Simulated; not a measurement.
# Structures of SrW3: which is lowest?

Plane-wave DFT with scalar-relativistic PAW potentials, cutoff 420 eV, Γ-centred meshes chosen by cell and gap, Gaussian smearing with energies taken to zero width. Every cell was relaxed (cell and atoms) in a run of its own, within the symmetry of its start. Functional: PBE.

Relaxed structures (starts from databases or built by putting these elements on another compound's sites):
A. Fm-3m, 4 atoms in the computed cell, a = 6.679 Å; sites (symmetry × multiplicity) Sr m-3m × 4, W -43m × 8 + m-3m × 4; start: built
B. I4/mmm, 4 atoms in the computed cell, a = 4.001 Å, c = 9.516 Å; sites (symmetry × multiplicity) Sr 4/mmm × 2, W -4m2 × 4 + 4/mmm × 2; start: built

**Question.** Rank them by energy. Could pressure change the order?

**Answer.**
```csv
structure,group,E − E(lowest) (meV/atom),V (Å³/atom),gap on mesh (eV)
A,Fm-3m,0.0,18.62,0.00
B,I4/mmm,356,19.04,0.00
```

A is lowest, 356 meV/atom under B. The lowest is also the densest of these, so pressure wouldn't bring one of the others in at first order. Other structures may lie lower than all of these, and vibrations aren't counted.

Spin-orbit coupling is left out, which matters for the bands of heavy elements.

Run times: of two timed runs behind this (PBE cell relaxation; inputs of 4 atoms), the shorter took 40 s of wall time and the longer 3.4 min, on one thread of Arm Neoverse V2. Launch command: `dft run input.yaml --threads 1 --pin off --max-ram 2560MiB --backend cpu --events-out ev --progress --plain --runs-dir out`. The hosts were shared, and the program was a development build.
